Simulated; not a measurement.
Stackings of close-packed layers of RuN (tetrahedral net, letters for double layers), each relaxed to a stress under 0.05 GPa; h and k mark layers whose two neighbours have the same or different letters; energies count from the stacking AB (P6_3mc).

The calculation used DFT PBEsol, scalar-relativistic, plane waves, PAW.

Plane waves to 420 eV, a k mesh through Γ of 18×18×4 on the computed 8-atom cell and Gaussian smearing (0.10 eV); no spin polarisation.

Start (ABCB (hkhk)):

```
CELL_PARAMETERS angstrom
3.09342 0.00000 0.00000
-1.54671 2.67898 0.00000
0.00000 0.00000 10.99902
ATOMIC_POSITIONS crystal
Ru 0.00000 0.00000 0.00000
N 0.00000 0.00000 0.18750
Ru 0.33333 0.66667 0.25000
N 0.33333 0.66667 0.43750
Ru 0.66667 0.33333 0.50000
N 0.66667 0.33333 0.68750
Ru 0.33333 0.66667 0.75000
N 0.33333 0.66667 0.93750
```

Question: Give the relaxed structure and its energy.

Answer: The free energy falls by 57 meV/atom.

| Item | Value |
| --- | --- |
| excess energy (meV/atom) | -83.3 |
| excess energy on a denser mesh (meV/atom) | -83.9 |
| spacing of like layers (Å) | 2.659 |
| a (Å) | 3.149 |
| gap on the mesh (eV) | 0 |
| denser mesh | 30×30×8 |

Relaxed structure:
```yaml
crystal:
  lattice:
    - [3.14923, 0.00000, 0.00000]
    - [-1.57461, 2.72731, 0.00000]
    - [0.00000, 0.00000, 10.63686]
  atoms:
    - { symbol: Ru, position: [0.00000, 0.00000, 0.99375] }
    - { symbol: N, position: [0.00000, 0.00000, 0.18449] }
    - { symbol: Ru, position: [0.33333, 0.66667, 0.25862] }
    - { symbol: N, position: [0.33333, 0.66667, 0.43814] }
    - { symbol: Ru, position: [0.66667, 0.33333, 0.49375] }
    - { symbol: N, position: [0.66667, 0.33333, 0.68449] }
    - { symbol: Ru, position: [0.33333, 0.66667, 0.75862] }
    - { symbol: N, position: [0.33333, 0.66667, 0.93814] }
```

Small energy differences in metals hang on the k mesh (about 10 mJ/m² or 1 to 2 meV/atom on the mesh of the relaxation).

Time: 3.2 min on 2 threads of Intel(R) Xeon(R) Platinum 8259CL CPU @ 2.50GHz (Skylake/Cascade Lake), with other jobs on the host, peak memory 0.71 GiB.